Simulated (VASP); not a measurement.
**From VASP inputs to the unnamed code: Mg2Ge (strained antifluorite)**

INCAR

```
LCHARG = .FALSE.
SIGMA = 0.02
NELM = 120
GGA = PE
LASPH = .TRUE.
IBRION = -1
PREC = Accurate
NSW = 0
NBANDS = 16
ISIF = 2
LWAVE = .FALSE.
ISMEAR = -1
LREAL = .FALSE.
ENCUT = 520
EDIFF = 1E-7
```

KPOINTS

```
KPOINTS created by Atomic Simulation Environment
0
Gamma
8 8 8
0 0 0
```

KPOINTS_OPT

```
special points
7
Reciprocal
0.0000000000 0.0000000000 0.0000000000 1
0.5000000000 0.0000000000 0.5000000000 1
0.6250000000 0.2500000000 0.6250000000 1
0.3750000000 0.3750000000 0.7500000000 1
0.5000000000 0.5000000000 0.5000000000 1
0.5000000000 0.2500000000 0.7500000000 1
0.0000000000 0.5000000000 0.5000000000 1
```

POSCAR

```
Ge Mg
 1.0000000000000000
     0.0000000000000000    3.1831012374999998    3.2149322498999999
     3.1831012374999998    0.0000000000000000    3.2149322498999999
     3.1831012374999998    3.1831012374999998    0.0000000000000000
 Ge  Mg
   1   2
Cartesian
  0.0000000000000000  0.0000000000000000  0.0000000000000000
  1.5915506187499999  1.5915506187499999  1.6074661249500000
  4.7746518562499993  4.7746518562499993  4.8223983748499997
```

VASP ran with the recommended PBE PAW datasets (18 valence electrons in the cell).

Task: Translate these files to an unnamed-code input.

Result: 

```yaml
crystal:
  lattice:
    - [0.0, 3.1831012375, 3.2149322499]
    - [3.1831012375, 0.0, 3.2149322499]
    - [3.1831012375, 3.1831012375, 0.0]
  atoms:
    - { symbol: Ge, position: [0.0, 0.0, 0.0] }
    - { symbol: Mg, position: [0.25, 0.25, 0.25] }
    - { symbol: Mg, position: [0.75, 0.75, 0.75] }
kpoints:
  mp_grid: { grid: [8, 8, 8] }
  band_path:
    path:
      - [0.0, 0.0, 0.0]
      - [0.5, 0.0, 0.5]
      - [0.625, 0.25, 0.625]
      - [0.375, 0.375, 0.75]
      - [0.5, 0.5, 0.5]
      - [0.5, 0.25, 0.75]
      - [0.0, 0.5, 0.5]
    npoints: 1
hamiltonian:
  xc: pbe
scf:
  occupations: { method: fermi_dirac, width: 0.02 }
  n_extra_bands: 4
output:
  forces: true
  stress: true
  eigenvalues: true
```

Other inputs would serve too.

|  | VASP | unnamed code |
| --- | --- | --- |
| gap between bands v and c | 0.12 eV | 0.12 eV |
| least direct gap | 1.02 eV | 1.02 eV |
| pressure | 0.7 GPa | 0.8 GPa |

The two codes use different PAW datasets and cutoffs. VASP's cell holds 18 valence electrons and the unnamed code's 34. The unnamed code's stress includes a Pulay correction; VASP's doesn't.

Time and hardware: the PBE single point behind this (3 atoms in its input) needed 64 s of wall time on one MPI rank of Intel Xeon Platinum 8488C. Launch command: `mpirun -np 1 vasp_std`. The host was shared with other jobs.
